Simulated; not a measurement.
**GeN (Pnnm)**

The calculation used DFT PBE, scalar-relativistic, plane waves, PAW.

Plane waves to 420 eV, a k mesh through Γ of 8×6×12 on the computed 8-atom cell and Gaussian smearing (0.02 eV); no spin polarisation.

The structure is relaxed at this level of theory with its symmetry kept, and needn't be the ground state of this composition.

```cif
data_structure
_symmetry_space_group_name_H-M 'Pnnm'
_symmetry_Int_Tables_number 58
_cell_length_a 5.0539
_cell_length_b 7.7954
_cell_length_c 3.0976
_cell_angle_alpha 90.000
_cell_angle_beta 90.000
_cell_angle_gamma 90.000
_cell_volume 122.04
loop_
_atom_site_label
_atom_site_type_symbol
_atom_site_symmetry_multiplicity
_atom_site_Wyckoff_symbol
_atom_site_fract_x
_atom_site_fract_y
_atom_site_fract_z
_atom_site_occupancy
Ge1 Ge 4 g 0.95013 0.84300 0.00000 1
N1 N 4 g 0.26540 0.71393 0.00000 1
```

**Question.** Formation energy from the elements' standard states (uncorrected)?

**Answer.** +0.076 eV/atom.

**Question.** Kohn–Sham band gap?

**Answer.** 0.54 eV, direct at Γ.

**Question.** Orbital (Löwdin) character of the top 1 eV of the valence band?

**Answer.** N 2p 63 %, Ge 4p 18 %, Ge 4s 11 %, unprojected 5 %.

**Question.** Orbital (Löwdin) character of the lowest 1 eV of the conduction band?

**Answer.** Ge 4p 31 %, Ge 4s 31 %, N 2s 20 %, N 2p 12 %, unprojected 6 %.

**Question.** Electron masses at the edge by direction of the standard setting (m_e; one valley, along these axes only; no spin-orbit coupling)?

**Answer.** x: 0.42; y: 0.053; z: 0.26.

**Question.** Hole masses at the edge by direction of the standard setting (m_e; one valley, along these axes only; no spin-orbit coupling)?

**Answer.** x: 0.39; y: 0.052; z: over 30.

**Question.** Bader charge by site (e)?

**Answer.** Ge (4 in the cell) 1.53, N (4 in the cell) -1.53.

The cell was found from a proposed guess, not taken from experiment. Kohn–Sham gaps at this level usually fall short of measured ones. Löwdin shares on free-atom orbitals overweight diffuse shells in the empty bands.

Time and hardware: 3 of the runs behind this (inputs of 8 atoms; 1 unconverged or failed) lasted 2 to 6.1 min of wall time each, on one thread of AMD EPYC 7R43 (Zen 3). For example: PBE cell relaxation, 2.1 min; PBE single point, 6.1 min. Launch command: `dft run input.yaml --threads 1 --pin off --max-ram 2560MiB --backend cpu --events-out ev --progress --plain --runs-dir out`. Each time covers all that its run computed. The hosts were shared, so the times are rough. The program was a development build.
